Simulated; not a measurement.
Theory: DFT PBE, scalar-relativistic, plane waves, PAW. Each cell gets a short relaxation within its symmetry: 420 eV, a coarse mesh through Γ, smearing of 0.15 eV, at most 16 steps to 0.08 eV/Å and 0.8 GPa. No spin polarisation. Energies are free energies per atom, good to about 0.1 eV/atom between metallic cells, end volumes are rough, and groups of ends are read at 0.1 Å.

Two trial cells of Ga₂Sn₂O₃, not yet relaxed:

A.

Space group P-3m1 (No. 164). a = 3.586 Å, b = 3.586 Å, c = 8.962 Å, α = 90.00°, β = 90.00°, γ = 120.00°
| atom | site | symmetry | x | y | z |
| --- | --- | --- | --- | --- | --- |
| Ga | 2d | 3m. | 0.3333 | 0.6667 | 0.5666 |
| Sn | 2d | 3m. | 0.6667 | 0.3333 | 0.8399 |
| O | 2d | 3m. | 0.3333 | 0.6667 | 0.6949 |
| O | 1a | -3m. | 0.0000 | 0.0000 | 0.0000 |

B.

Space group I4/mmm (No. 139). a = 4.769 Å, b = 4.769 Å, c = 10.700 Å, α = 90.00°, β = 90.00°, γ = 90.00°
```json
{"atom": "Ga", "site": "4d", "symmetry": "-4m2", "x": "0.0000", "y": "0.5000", "z": "0.2500"}
{"atom": "Sn", "site": "4c", "symmetry": "mmm.", "x": "0.0000", "y": "0.5000", "z": "0.0000"}
{"atom": "O", "site": "4e", "symmetry": "4mm", "x": "0.0000", "y": "0.0000", "z": "0.3828"}
{"atom": "O", "site": "2a", "symmetry": "4/mmm", "x": "0.0000", "y": "0.0000", "z": "0.0000"}
```

Task: Compare their energies before and after the relaxation.

Result: As given, B is lower by 4.85 eV/atom. Relaxed, A is lower by 0.23 eV/atom, so the order turns round. A goes from P-3m1 at 14.3 Å³/atom to P-3m1 at 17.5 Å³/atom and gains 5.36 eV/atom. B goes from I4/mmm at 17.4 Å³/atom to I4/mmm at 16.3 Å³/atom and gains 0.28 eV/atom. The closest pair in A goes from Ga–O at 1.15 Å to Ga–O at 1.88 Å. The closest pair in B goes from Sn–O at 2.38 Å to Sn–O at 2.21 Å. At the end: counting O atoms around Ga and Sn (those within 1.25 times the shortest such distance or 1.15 times the sum of covalent radii, 1.27 where that leaves under three; the shortest distance is added where it exceeds 1.18 times the sum of covalent radii), A has Ga 1, Sn 6 from 2.4 Å and B has Ga 4, Sn 2. The lowest end among all the guesses of this search lies 0.28 eV/atom under the better of the two.

Cost: of two of the runs behind this (PBE cell relaxation; inputs of 7 atoms), the shorter took 33 s of wall time and the longer 67 s, on one thread of Arm Neoverse V2. Launch command: `dft run input.yaml --threads 1 --pin off --max-ram 2560MiB --backend cpu --events-out ev --progress --plain --runs-dir out`. The hosts were shared, so the times are rough. The program was a development build.
